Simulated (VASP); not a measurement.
# TaN in VASP: relaxation of the atoms with PBEsol

Aim: the relaxation of the atoms of TaN with PBEsol.

Program: VASP 6.6.1. These are calculated values, not measurements. Logs are shortened: lines on timing, memory, paths and dates and some standing lists are left out, and cuts for length are marked.

## 1. Starting point

The cell holds a slab with vacuum, 8 atoms: a = 2.975 Å, b = 2.975 Å, c = 27.500 Å, α = 90.00°, β = 90.00°, γ = 90.00°.

The cell was built by a generator and needn't be a form met in nature.

## 2. Relaxation of the atoms, PBEsol

Input file INCAR:

```
PREC = Accurate ; ENCUT = 520
EDIFF = 1E-6 ; ISMEAR = 1
SIGMA = 0.1 ; LREAL = F
LASPH = T ; NELM = 120
ALGO = Normal ; ISIF = 2
LWAVE = F ; LCHARG = F
LDIPOL = T ; IDIPOL = 3
DIPOL = 0.5 0.5 0.500 ; GGA = PS
IBRION = 2 ; NSW = 90
EDIFFG = -0.02 ; KPAR = 2
```

Input file KPOINTS:

```
Automatic mesh
0
Gamma
  11 11 1
```

Input file POSCAR:

```
TaN
1.0
    2.9754204700      0.0000000000      0.0000000000
    0.0000000000      2.9754204700      0.0000000000
    0.0000000000      0.0000000000     27.4997168400
Ta N
4 4
Direct
    0.0000000000      0.0000000000      0.3747642200
    0.5000000000      0.5000000000      0.4582535300
    1.0000000000      0.0000000000      0.5417464700
    0.5000000000      0.5000000000      0.6252357800
    0.5000000000      0.5000000000      0.3747642200
    0.0000000000      0.0000000000      0.4582535300
    0.5000000000      0.5000000000      0.5417464700
    0.0000000000      0.0000000000      0.6252357800
```

Potentials or basis: VASP PAW PBE potentials, release 64 (Ta_pv, N).

The run is started by

```
cat potpaw_PBE.64/Ta_pv/POTCAR potpaw_PBE.64/N/POTCAR > POTCAR
mpirun -np 2 vasp_std > vasp.out
```

OUTCAR:

```text
PREC = Accurate
   ENCUT = 520
   EDIFF = 1E-6
   ISMEAR = 1
   LREAL = F
   LASPH = T
   NELM = 120
   ISIF = 2
   GGA = PS
   IBRION = 2
   NSW = 90
   EDIFFG = -0.02

 ion  position               nearest neighbor table
   1  0.000  0.000  0.375-   5 2.10   5 2.10   5 2.10   5 2.10   6 2.30   2 3.11   2 3.11   2 3.11
                             2 3.11
   2  0.500  0.500  0.458-   6 2.10   6 2.10   6 2.10   6 2.10   5 2.30   7 2.30   1 3.11   1 3.11
                             1 3.11   1 3.11   3 3.11   3 3.11   3 3.11   3 3.11
   3  0.000  0.000  0.542-   7 2.10   7 2.10   7 2.10   7 2.10   8 2.30   6 2.30   4 3.11   4 3.11
                             4 3.11   4 3.11   2 3.11   2 3.11   2 3.11   2 3.11
   4  0.500  0.500  0.625-   8 2.10   8 2.10   8 2.10   8 2.10   7 2.30   3 3.11   3 3.11   3 3.11
                             3 3.11
   5  0.500  0.500  0.375-   1 2.10   1 2.10   1 2.10   1 2.10   2 2.30
   6  0.000  0.000  0.458-   2 2.10   2 2.10   2 2.10   2 2.10   1 2.30   3 2.30
   7  0.500  0.500  0.542-   3 2.10   3 2.10   3 2.10   3 2.10   4 2.30   2 2.30
   8  0.000  0.000  0.625-   4 2.10   4 2.10   4 2.10   4 2.10   3 2.30

  LATTYP: Found a simple tetragonal cell.
 ALAT       =     2.9754204700
 C/A-ratio  =     9.2422960443

  Lattice vectors:

 A1 = (   2.9754204700,   0.0000000000,   0.0000000000)
 A2 = (   0.0000000000,   2.9754204700,   0.0000000000)
 A3 = (   0.0000000000,   0.0000000000,  27.4997168400)

Analysis of symmetry for initial positions (statically):
=====================================================================
 Subroutine PRICEL returns:
 Original cell was already a primitive cell.

 Routine SETGRP: Setting up the symmetry group for a
 simple tetragonal supercell.

 Subroutine GETGRP returns: Found 16 space group operations
 (whereof  8 operations were pure point group operations)
 out of a pool of 16 trial point group operations.

The static configuration has the point symmetry C_4v.
 The point group associated with its full space group is D_4h.

Analysis of symmetry for dynamics (positions and initial velocities):
=====================================================================
 Subroutine PRICEL returns:
 Original cell was already a primitive cell.

 Routine SETGRP: Setting up the symmetry group for a
 simple tetragonal supercell.

 Subroutine GETGRP returns: Found 16 space group operations
 (whereof  8 operations were pure point group operations)
 out of a pool of 16 trial point group operations.

The dynamic configuration has the point symmetry C_4v.
 The point group associated with its full space group is D_4h.

 Subroutine INISYM returns: Found 16 space group operations
 (whereof  8 operations are pure point group operations),
 and found     1 'primitive' translations

----------------------------------------------------------------------------------------

                                     Primitive cell

  volume of cell :     243.4585

  direct lattice vectors                    reciprocal lattice vectors
     2.975420470  0.000000000  0.000000000     0.336086953  0.000000000  0.000000000
     0.000000000  2.975420470  0.000000000     0.000000000  0.336086953  0.000000000
     0.000000000  0.000000000 27.499716840     0.000000000  0.000000000  0.036364011

  length of vectors
     2.975420470  2.975420470 27.499716840     0.336086953  0.336086953  0.036364011

  position of ions in fractional coordinates (direct lattice)
     0.000000000  0.000000000  0.374764220
     0.500000000  0.500000000  0.458253530
     0.000000000  0.000000000  0.541746470
     0.500000000  0.500000000  0.625235780
     0.500000000  0.500000000  0.374764220
     0.000000000  0.000000000  0.458253530
     0.500000000  0.500000000  0.541746470
     0.000000000  0.000000000  0.625235780

  ion indices of the primitive-cell ions
   primitive index   ion index
                 1           1
                 2           2
                 3           3
                 4           4
                 5           5
                 6           6
                 7           7
                 8           8

----------------------------------------------------------------------------------------

 KPOINTS: Automatic mesh

Automatic generation of k-mesh.
 Grid dimensions read from file:
 generate k-points for:   11   11    1

 Generating k-lattice:

  Cartesian coordinates                     Fractional coordinates (reciprocal lattice)
     0.030553359  0.000000000  0.000000000     0.090909091  0.000000000  0.000000000
     0.000000000  0.030553359  0.000000000     0.000000000  0.090909091  0.000000000
     0.000000000  0.000000000  0.036364011     0.000000000  0.000000000  1.000000000

  Length of vectors
     0.030553359  0.030553359  0.036364011

  Shift w.r.t. Gamma in fractional coordinates (k-lattice)
     0.000000000  0.000000000  0.000000000

 Subroutine IBZKPT returns following result:
 ===========================================

 Found     21 irreducible k-points:

 Following reciprocal coordinates:
            Coordinates               Weight
  0.000000  0.000000  0.000000      1.000000
  0.090909  0.000000  0.000000      4.000000
  0.181818  0.000000  0.000000      4.000000
  0.272727  0.000000  0.000000      4.000000
  0.363636  0.000000  0.000000      4.000000
  0.454545  0.000000  0.000000      4.000000
[... 13 lines left out ...]
  0.454545  0.363636  0.000000      8.000000
  0.454545  0.454545  0.000000      4.000000
   k-points           NKPTS =     21   k-points in BZ     NKDIM =     21   number of bands    NBANDS=     38
   number of dos      NEDOS =    301   number of ions     NIONS =      8
   total plane-waves  NPLWV = 120960
   dimension x,y,z NGX =    24 NGY =   24 NGZ =  210
   dimension x,y,z NGXF=    48 NGYF=   48 NGZF=  420
   ions per type =               4   4
   NGX,Y,Z   is equivalent  to a cutoff of  13.41, 13.41, 12.70 a.u.
   NGXF,Y,Z  is equivalent  to a cutoff of  26.82, 26.82, 25.39 a.u.
 SYSTEM =  unknown system
   PREC   = accura    normal or accurate (medium, high low for compatibility)
   ISTART =      0    job   : 0-new  1-cont  2-samecut
   ICHARG =      2    charge: 1-file 2-atom 10-const
   ISPIN  =      1    spin polarized calculation?
   LNONCOLLINEAR =      F non collinear calculations
   LSORBIT =      F    spin-orbit coupling
   LASPH  =      T    aspherical Exc in radial PAW
   ENCUT  =  520.0 eV  38.22 Ry    6.18 a.u.   5.53  5.53 51.13*2*pi/ulx,y,z
   NELM   =    120;   NELMIN=  2; NELMDL= -5     # of ELM steps
   EDIFF  = 0.1E-05   stopping-criterion for ELM
   LREAL  =      F    real-space projection
   EDIFFG = -.2E-01   stopping-criterion for IOM
   NSW    =     90    number of steps for IOM
   IBRION =      2    ionic relax: 0-MD 1-quasi-New 2-CG
   NFREE  =      1    steps in history (QN), initial steepest desc. (CG)
   ISIF   =      2    stress and relaxation
   ISYM   =      2    0-nonsym 1-usesym 2-fastsym
   POTIM  = 0.5000    time-step for ionic-motion
   TEBEG  =    0.0;   TEEND  =   0.0 temperature during run
   PSTRESS=    0.0 pullay stress
   NELECT =      64.0000    total number of electrons
   NUPDOWN=      -1.0000    fix difference up-down
   EMIN   =  10.00;   EMAX   =-10.00  energy-range for DOS
   EFERMI =   0.00;   METHOD = LEGACY
   ISMEAR =     1;   SIGMA  =   0.10  broadening in eV -4-tet -1-fermi 0-gaus
   EFERMI_NEDOS =   21; number of points for ismear=-14 and -15
   IALGO  =     38    algorithm
   IMIX   =      4    mixing-type and parameters
     AMIX     =   0.40;   BMIX     =  1.00
     AMIX_MAG =   1.60;   BMIX_MAG =  1.00
  volume/ion in A,a.u.               =      30.43       205.37
  Fermi-wavevector in a.u.,A,eV,Ry     =   1.048721  1.981795 14.963894  1.099815
  Thomas-Fermi vector in A             =   2.183654
   LORBIT       =      0    0 simple, 1 ext, 2 COOP (PROOUT), +10 PAW based schemes
   GGA     = PS    functional components
   LHFCALC =     F    Hartree Fock is set to
   AEXX    =    0.0000 exact exchange contribution
   IVDW    =     0    specifies the selected vdW correction
   LEPSILON=     F    determine dielectric tensor
   LRPA    =     F    only Hartree local field effects (RPA)
 conjugate gradient relaxation of ions
 non-spin polarized calculation
 Methfessel and Paxton  Order N= 1 SIGMA  =   0.10
  energy-cutoff  :      520.00
  volume of cell :      243.46
 maximum number of plane-waves:      6615
 NGX is ok and might be reduce to    24
   NGX = 11   NGY = 11   NGZ =103

--------------------------------------- Ionic step        1  -------------------------------------------

 number of electron      64.0000004 magnetization

 Free energy of the ion-electron system (eV)
  ---------------------------------------------------
  ext. energy  EPLUGINS =         0.00000000
  ---------------------------------------------------
  free energy    TOTEN  =       -90.45315108 eV

  energy without entropy =      -90.45072537  energy(sigma->0) =      -90.45234251

------------------------ aborting loop because EDIFF is reached ----------------------------------------

  FORCE on cell =-STRESS in cart. coord.  units (eV):
  Direction    XX          YY          ZZ          XY          YZ          ZX
  --------------------------------------------------------------------------------------
  -------------------------------------------------------------------------------------
  Total       10.5215203     10.5215203     -4.7627635      0.0000000      0.0000000     -0.0000000
  in kB       69.2411327     69.2411327    -31.3432975      0.0000000      0.0000000     -0.0000000
  external PRESSURE =      35.7129893 kB  Pullay stress =       0.0000000 kB
[... 107 lines left out ...]
  FREE ENERGIE OF THE ION-ELECTRON SYSTEM (eV)
  ---------------------------------------------------
  free  energy   TOTEN  =       -91.2203687982 eV

  energy  without entropy=      -91.2146228472  energy(sigma->0) =      -91.21845348

[... ionic steps 4 to 19 ...]

--------------------------------------- Ionic step       20  -------------------------------------------

 number of electron      63.9999999 magnetization

------------------------ aborting loop because EDIFF is reached ----------------------------------------
[... 31 lines left out ...]
  FREE ENERGIE OF THE ION-ELECTRON SYSTEM (eV)
  ---------------------------------------------------
  free  energy   TOTEN  =       -91.6328280393 eV

  energy  without entropy=      -91.6332720630  energy(sigma->0) =      -91.63297605

 dipolmoment           0.000000      0.000000      0.000000 electrons x Angstroem

--------------------------------------- Ionic step       21  -------------------------------------------

 number of electron      63.9999999 magnetization

------------------------ aborting loop because EDIFF is reached ----------------------------------------
[... 37 lines left out ...]
--------------------------------------- Ionic step       22  -------------------------------------------

 number of electron      63.9999999 magnetization

 dipolmoment           0.000000      0.000000     -0.000000 electrons x Angstroem

 Free energy of the ion-electron system (eV)
  ---------------------------------------------------
  ext. energy  EPLUGINS =         0.00000000
  ---------------------------------------------------
  free energy    TOTEN  =       -91.63298785 eV

  energy without entropy =      -91.63329619  energy(sigma->0) =      -91.63309063

 E-fermi :   0.6624     XC(G=0):  -5.3620

 val. band max:        0.5880502821   @ k =   0.1818   0.0909   0.0000
 cond. band min:       0.6627996183   @ k =   0.1818   0.0909   0.0000
 fundamental gap:      0.0747493362
 Fermi energy:         0.6624362744

 k-point     1 :       0.0000    0.0000    0.0000
  band No.  band energies     occupation
      1     -35.2396      2.00000
      2     -35.1322      2.00000
      3     -34.7397      2.00000
      4     -34.7397      2.00000
      5     -34.7039      2.00000
      6     -34.7039      2.00000
[... 850 lines left out ...]
     37       4.4735      0.00000
     38       4.6012      0.00000

------------------------ aborting loop because EDIFF is reached ----------------------------------------

 vacuum level on the upper side and lower side of the slab       (xc-potential included)        -0.199        -0.199

  FORCE on cell =-STRESS in cart. coord.  units (eV):
  Direction    XX          YY          ZZ          XY          YZ          ZX
  --------------------------------------------------------------------------------------
  -------------------------------------------------------------------------------------
  Total        3.2448686      3.2448686     -0.2443627      0.0000000     -0.0000000      0.0000000
  in kB       21.3541740     21.3541740     -1.6081280      0.0000000     -0.0000000      0.0000000
  external PRESSURE =      13.7000733 kB  Pullay stress =       0.0000000 kB
[... 23 lines left out ...]
  FREE ENERGIE OF THE ION-ELECTRON SYSTEM (eV)
  ---------------------------------------------------
  free  energy   TOTEN  =       -91.6329878461 eV

  energy  without entropy=      -91.6332961858  energy(sigma->0) =      -91.63309063

 reached required accuracy - stopping structural energy minimisation

 vacuum level on the upper side and lower side of the slab         4.222         4.222
```

Run time: 28 min. Hardware: 2 MPI ranks of Intel Xeon Platinum 8488C (Sapphire Rapids), shared host; peak memory 0.44 GiB.

Results:

```
Free energy                  : -91.6330 eV
Energy gained by relaxing    : 147.5 meV/atom
Ionic steps                  : 22
Largest force after relaxing : 0.019 eV/Å
Band gap on the k mesh       : none (metal or under the smearing width)
```

Forces on the atoms (eV/Å):
```
Ta   0.000  0.000  0.019
Ta   0.000  0.000  0.000
Ta   0.000  0.000  0.000
Ta   0.000  0.000 -0.019
N    0.000  0.000  0.001
N    0.000  0.000  0.012
N    0.000  0.000 -0.012
N    0.000  0.000 -0.001
```

Step by step:
```tsv
step	energy change (eV)	largest force (eV/Å)	pressure (GPa)
1	0.0000	2.2763	3.57
2	-0.6395	1.3238	4.37
3	-0.7672	0.8622	4.96
4	-0.5501	2.7349	7.04
5	-0.7867	1.0527	5.21
6	-0.7900	1.2257	5.40
7	-0.9619	1.1531	4.85
8	-0.9889	1.0866	4.62
9	-1.1036	0.5621	3.37
10	-1.1049	0.6416	3.24
11	-1.1384	0.3157	3.01
12	-1.1473	0.3587	2.85
13	-1.1615	0.2146	2.53
14	-1.1650	0.2915	1.83
15	-1.1696	0.2098	2.13
16	-1.1754	0.1268	1.83
17	-1.1762	0.1572	1.68
18	-1.1790	0.0946	1.40
19	-1.1790	0.0887	1.42
20	-1.1797	0.0457	1.37
21	-1.1797	0.0372	1.38
22	-1.1798	0.0192	1.37
```

Final structure:
```cif
data_structure
_symmetry_space_group_name_H-M 'P 1'
_symmetry_Int_Tables_number 1
_cell_length_a 2.9754
_cell_length_b 2.9754
_cell_length_c 27.4997
_cell_angle_alpha 90.000
_cell_angle_beta 90.000
_cell_angle_gamma 90.000
_cell_volume 243.46
loop_
_atom_site_label
_atom_site_type_symbol
_atom_site_fract_x
_atom_site_fract_y
_atom_site_fract_z
_atom_site_occupancy
Ta1 Ta 0.00000 0.00000 0.37899 1
Ta2 Ta 0.50000 0.50000 0.45317 1
Ta3 Ta 0.00000 0.00000 0.54683 1
Ta4 Ta 0.50000 0.50000 0.62101 1
N1 N 0.50000 0.50000 0.36409 1
N2 N 0.00000 0.00000 0.46384 1
N3 N 0.50000 0.50000 0.53616 1
N4 N 0.00000 0.00000 0.63591 1
```

Caveat: the PAW data sets were made with another functional, which shifts forces and pressure a little.
